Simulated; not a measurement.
Crystal: O, diamond type, 2 atoms in the cell.

All numbers below come from r²SCAN, all-electron LAPW, point nucleus.

k-mesh 13×13×13 Γ-centred; Fermi–Dirac smearing of 0.1 eV; no spin polarisation.

| V (Å³/atom) | a (Å) | E − E(min) (meV/atom) | P (GPa) |
| --- | --- | --- | --- |
| 9.827 | 4.2839 | 9.02 | 7.06 |
| 10.148 | 4.3300 | 0.00 | 2.10 |
| 10.468 | 4.3751 | 0.12 | -2.10 |
| 10.789 | 4.4193 | 7.97 | -5.65 |
| 11.109 | 4.4626 | 22.36 | -8.65 |

Problem. Fit a third-order Birch–Murnaghan equation of state to the energies.

Solution. V₀ = 10.301 Å³/atom (a₀ = 4.352 Å), B₀ = 135 GPa, B₀′ = 4.40.

This cubic structure is a model: it isn't the usual form of the substance at ambient conditions, and such phases are metastable or hypothetical. The k-mesh is modest, so these values aren't fully converged in k.
